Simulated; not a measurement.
All numbers below come from an electronic-structure code, DFT PBE, scalar-relativistic, plane waves, PAW. All cells share a 420 eV cutoff and Γ-centred k meshes spaced at most about 0.3 Å⁻¹ (about 0.25 or finer for metals, 2π included). No spin polarisation.

These are static total energies at zero pressure.

Question: Order these relaxed structures of La₄HfO by energy, lowest first, with the energy over the lowest of them.
A.

```
CELL_PARAMETERS angstrom
3.32676 0.00000 0.00000
0.00000 6.91316 0.00000
0.00000 0.00000 8.17563
ATOMIC_POSITIONS crystal
La 0.50000 0.00000 0.78475
La 0.50000 0.50000 0.19212
La 0.50000 0.50000 0.80788
La 0.50000 0.00000 0.21525
Hf 0.00000 0.50000 0.50000
O 0.00000 0.00000 0.00000
```

B.

```
CELL_PARAMETERS angstrom
0.00000 4.82483 4.82483
4.82483 0.00000 4.82483
4.82483 4.82483 0.00000
ATOMIC_POSITIONS crystal
La 0.15755 0.61415 0.61415
La 0.61415 0.15755 0.61415
La 0.61415 0.61415 0.15755
La 0.61415 0.61415 0.61415
Hf 0.00000 0.00000 0.00000
O 0.75000 0.75000 0.75000
```

Answer: A (0 meV/atom), B (580 meV/atom). Forms: A Pmmm; B F-43m. Counting Hf or La atoms around O (for each partner element, those within 1.25 times its shortest distance or 1.15 times the sum of covalent radii, where it is the nearest in units of that sum or under 1.3): A has O 4; B has O 4. Both come from invented guesses. The lowest form computed isn't among them: it has space group P4/mmm (No. 123), 26.9 Å³/atom and lies 230 meV/atom below the best shown.

These runs have no spin–orbit coupling, which can matter for Hf. Cells relaxed within their symmetry can be saddle points. Some candidate types were left out of the draw beforehand, so a known form may be missing.
